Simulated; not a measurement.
Level of theory: DFT PBE, scalar-relativistic, plane waves, PAW. All cells share a 420 eV cutoff and Γ-centred k meshes spaced about 0.3 Å⁻¹ or finer (0.25 for metals, 2π included). No spin polarisation in the final relaxations.

Each of these unrelaxed guesses is relaxed in cell and atoms within its symmetry. A guess keeps its type if space group and coordination stay and the shape of the cell changes little (axis ratios within about 15 %, angles within 6°); the volume may change.

1. BeCdS4

Space group P4 (No. 75). a = 5.909 Å, b = 5.909 Å, c = 4.159 Å, α = 90.00°, β = 90.00°, γ = 90.00°
```tsv
atom	site	symmetry	x	y	z
Be	1a	4..	0.0000	0.0000	0.4581
Cd	1b	4..	0.5000	0.5000	0.5827
S	4d	1	0.0887	0.6622	0.4184
```

2. Si4W

Space group Ccce:1 (No. 68). a = 5.530 Å, b = 9.800 Å, c = 5.500 Å, α = 90.00°, β = 90.00°, γ = 90.00°
```
atom  site  symmetry       x       y       z
  Si   16i         1  0.6730  0.1250  0.1610
   W    4a       222  0.0000  0.0000  0.0000
```

3. ScAlN2

Space group I4_1/amd:1 (No. 141). a = 4.523 Å, b = 4.523 Å, c = 9.150 Å, α = 90.00°, β = 90.00°, γ = 90.00°
```tsv
atom	site	symmetry	x	y	z
Sc	4a	-4m2	0.0000	0.5000	0.2500
Al	4b	-4m2	0.5000	0.0000	0.2500
N	8e	2mm.	0.5000	0.0000	0.4900
```

4. Mg2CdO3

Space group P-3m1 (No. 164). a = 3.251 Å, b = 3.251 Å, c = 7.966 Å, α = 90.00°, β = 90.00°, γ = 120.00°
```json
{"atom": "Mg", "site": "2d", "symmetry": "3m.", "x": "0.3333", "y": "0.6667", "z": "0.3333"}
{"atom": "Cd", "site": "1a", "symmetry": "-3m.", "x": "0.0000", "y": "0.0000", "z": "0.0000"}
{"atom": "O", "site": "2d", "symmetry": "3m.", "x": "0.6667", "y": "0.3333", "z": "0.1667"}
{"atom": "O", "site": "1b", "symmetry": "-3m.", "x": "0.0000", "y": "0.0000", "z": "0.5000"}
```

5. Sb5S2

Space group R-3m:H (No. 166). a = 6.297 Å, b = 6.297 Å, c = 20.370 Å, α = 90.00°, β = 90.00°, γ = 120.00°
```tsv
atom	site	symmetry	x	y	z
Sb	9e	.2/m	0.5000	0.0000	0.0000
Sb	3a	-3m	0.0000	0.0000	0.0000
Sb	3b	-3m	0.3333	0.6667	0.1667
S	6c	3m	0.6667	0.3333	0.1648
```

Question: Which keep their type?

Answer: Guesses 3 and 4 keep their type.

```
guess  kept  start group  end group  V start (Å³/atom)  V end  b/a and c/a, end over start  nearest neighbours start  nearest neighbours end
    1    no           P4       P4/m               24.2   19.9                            -           Be 4, Cd 4, S 2         Be 4, Cd 8, S 2
    2    no         Ccce       Ccce               14.9   14.9                   0.68, 0.99                 Si 4, W 8               Si 6, W 8
    3   yes     I4_1/amd   I4_1/amd               11.7   10.1                   1.00, 0.94           Al 6, N 6, Sc 6         Al 6, N 6, Sc 6
    4   yes        P-3m1      P-3m1               12.2   10.9                   1.00, 1.02           Cd 6, Mg 6, O 6         Cd 6, Mg 6, O 6
    5    no         R-3m       R-3m               33.3   28.4                   1.00, 0.60           S 10, Sb 6/8/12           S 4, Sb 2/4/6
```

Neighbours count within 15 % of an atom's shortest distance; end groups are read at 0.02 Å (0.05 Å in metals).

These runs have no spin–orbit coupling, which can matter for Sb and W. In Sb5S2 R-3m an odd number of electrons in the primitive cell allows no gap without spin; a larger cell or a magnetic state could open one. With atoms moved at random, Si4W Ccce and Mg2CdO3 P-3m1 came back. Without a clear test, and held by symmetry: BeCdS4 P4/m, ScAlN2 I4_1/amd and Sb5S2 R-3m.

In counts of neighbours, a slash parts the counts of unlike sites.

Run times: 10 of the runs behind this (PBE cell relaxation; inputs of 6 to 10 atoms) needed 7 to 97 s of wall time each (median 56 s), on one thread of various Arm Neoverse and Intel Xeon processors. Launch command: `dft run input.yaml --threads 1 --pin off --max-ram 2560MiB --backend cpu --events-out ev --progress --plain --runs-dir out`. The hosts were shared, so the times are rough. The program was a development build.
